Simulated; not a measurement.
Computed with DFT PBE, scalar-relativistic, plane waves, PAW. All cells share a 420 eV cutoff and Γ-centred k meshes spaced at most about 0.3 Å⁻¹ (2π included). No spin polarisation.

Each guess is relaxed in cell and atoms at zero pressure, on a coarse mesh first where it starts far from rest and then on a converged one. The steps can't lower the symmetry of the start, but it can rise. Energies are static (0 K, no zero-point motion).

Two unrelaxed guesses for HfSn3S8:

A.

```cif
data_structure
_symmetry_space_group_name_H-M 'R-3m:H'
_symmetry_Int_Tables_number 166
_cell_length_a 7.4529
_cell_length_b 7.4529
_cell_length_c 18.2557
_cell_angle_alpha 90.000
_cell_angle_beta 90.000
_cell_angle_gamma 120.000
_cell_volume 878.16
loop_
_atom_site_label
_atom_site_type_symbol
_atom_site_symmetry_multiplicity
_atom_site_Wyckoff_symbol
_atom_site_fract_x
_atom_site_fract_y
_atom_site_fract_z
_atom_site_occupancy
Hf1 Hf 3 a 0.00000 0.00000 0.00000 1
Sn1 Sn 9 d 0.16667 0.83333 0.83333 1
S1 S 18 h 0.17065 0.82935 0.58234 1
S2 S 6 c 0.00000 0.00000 0.75299 1
```

B.

```cif
data_structure
_symmetry_space_group_name_H-M 'P-3m1'
_symmetry_Int_Tables_number 164
_cell_length_a 7.3605
_cell_length_b 7.3605
_cell_length_c 6.2389
_cell_angle_alpha 90.000
_cell_angle_beta 90.000
_cell_angle_gamma 120.000
_cell_volume 292.72
loop_
_atom_site_label
_atom_site_type_symbol
_atom_site_symmetry_multiplicity
_atom_site_Wyckoff_symbol
_atom_site_fract_x
_atom_site_fract_y
_atom_site_fract_z
_atom_site_occupancy
Hf1 Hf 1 a 0.00000 0.00000 0.00000 1
Sn1 Sn 3 e 0.50000 0.50000 0.00000 1
S1 S 6 i 0.66667 0.83334 0.23465 1
S2 S 2 d 0.66667 0.33333 0.23465 1
```

**Question.** Do they relax into the same structure? If not, which is lower?

**Answer.** No. B ends lower, by 10 meV/atom. A: R-3m at 24.4 Å³/atom → R-3m at 24.4 Å³/atom; B: P-3m1 at 24.4 Å³/atom → P-3m1 at 26.9 Å³/atom. Counting S atoms around Hf and Sn (those within 1.25 times the shortest such distance or 1.15 times the sum of covalent radii), the end of A and the end of B both have Hf 6, Sn 6. End of A. Conventional cell: a = 7.470 Å, c = 18.144 Å. Hf has 6 S at 2.58 Å; around Sn lie 6 S at 2.60–2.61 Å; S on a site of symmetry 3m has 3 Sn at 2.60 Å; 1 more site not described. End of B. Conventional cell: a = 7.398 Å, c = 6.817 Å. Around Hf lie 6 S at 2.58 Å; around Sn lie 6 S at 2.59–2.60 Å; S on a site of symmetry m has 1 Hf at 2.58 Å and 2 Sn at 2.60 Å; 1 more site not described.

Cells without such a test can be saddle points. Shaken at random and relaxed again, the end of B came back. Neither end is the lowest form computed: that has Hf and Sn ordered on cadmium iodide sites, space group P-3m1 (No. 164) and lies 47 meV/atom below the better end. No dispersion correction is applied, so the spacing and binding between layers, chains or molecules are poorly described (P-3m1), and this can change margins and order among such cells. Spin–orbit coupling, which can matter for Hf, is left out. Some structure types and database cells were kept out of the candidates from the start, so a known form may be missing.
